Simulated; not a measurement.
FeBiO3 under strain — contact hyperfine fields

Cell: a diffraction structure from the COD, relaxed with PBE at fixed cell and then changed (z compressed by 1 %, ions relaxed).

```
Fe Bi O
1.0
     5.57690    0.00000    0.00000
    -2.78835    4.82991    0.00000
    -0.00005   -3.21919    4.57130
Fe Bi O
2 2 6
Direct
  0.68974 0.81898 0.79078
  0.18975 0.81899 0.29078
  0.91676 0.27301 0.47182
  0.41675 0.27301 0.97182
  0.97670 0.79360 0.60098
  0.52537 0.94153 0.60094
  0.47666 0.94153 0.10094
  0.37740 0.34228 0.60094
  0.02537 0.34228 0.10094
  0.87740 0.79359 0.10098
```

Sites (sets of like atoms) are named by element and the number of their first atom in this list.

Method: Kohn–Sham DFT, PBE, plane waves and PAW, scalar-relativistic, collinear spin, 420 eV cutoff, Γ-centred 7×8×7 k-points, Fermi–Dirac smearing 0.02 eV. Start moments as typed (μB): 5 on each Fe, none on the rest. The program fits them to the shells of the files, so those used differ somewhat.

B_c = (2μ₀/3)μB(ρ↑ − ρ↓), with the spin density averaged over the Thomson radius around the nucleus, 7.77 T per e/Å³, positive along the up direction of the run. The valence column is what the valence and semicore waves of the PAW files give as listed; the rest comes from solving these waves and the inner shells again in each spin's potential.

**Question.** What moments and contact fields does each site carry?

**Answer.** The cell's net moment is 0.00 μB. One atom of each set is listed; on Fe, Bi and O some atoms of the set carry the same values with the opposite sign.

| site | atom | m (μB) | B_c (T) | valence column (T) | rest (T) |
| --- | --- | --- | --- | --- | --- |
| Fe | 1 | 3.45 | -33.8 | 36.9 | -70.8 |
| Bi | 3 | 0.00 | 9.7 | 9.7 | 0.1 |
| O | 5 | 0.07 | 0.8 | 1.6 | -0.9 |

On Fe the field amounts to -9.8 T per μB of the site's moment: core polarisation sets it against the moment.

The moments were started parallel, and the run ended with some of them reversed. The magnetic order is the one that the run reached from its start moments, not necessarily the measured one. Spin–orbit coupling is left out, which matters on Bi. Semilocal functionals underestimate core polarisation, so for a given moment the contact field on a magnetic ion comes out too small, by up to a factor of two. Orbital and dipolar fields are left out; they are small for half-filled shells and for d³ or d⁸ ions in regular octahedra, but can rival the contact field on other open-shell ions. Fields under about 2 T can be off by more than a tenth.

Timing: the run behind this (10 atoms in its input) took 5.3 min of wall time on 4 threads of Intel Xeon Platinum 8488C (Sapphire Rapids), with a peak memory of 3.2 GiB. Command: `dft run input.yaml --threads 4 --pin off --max-ram 8192MiB --backend cpu --events-out ev --progress --plain --runs-dir out`. The host was shared, and the program was a development build.
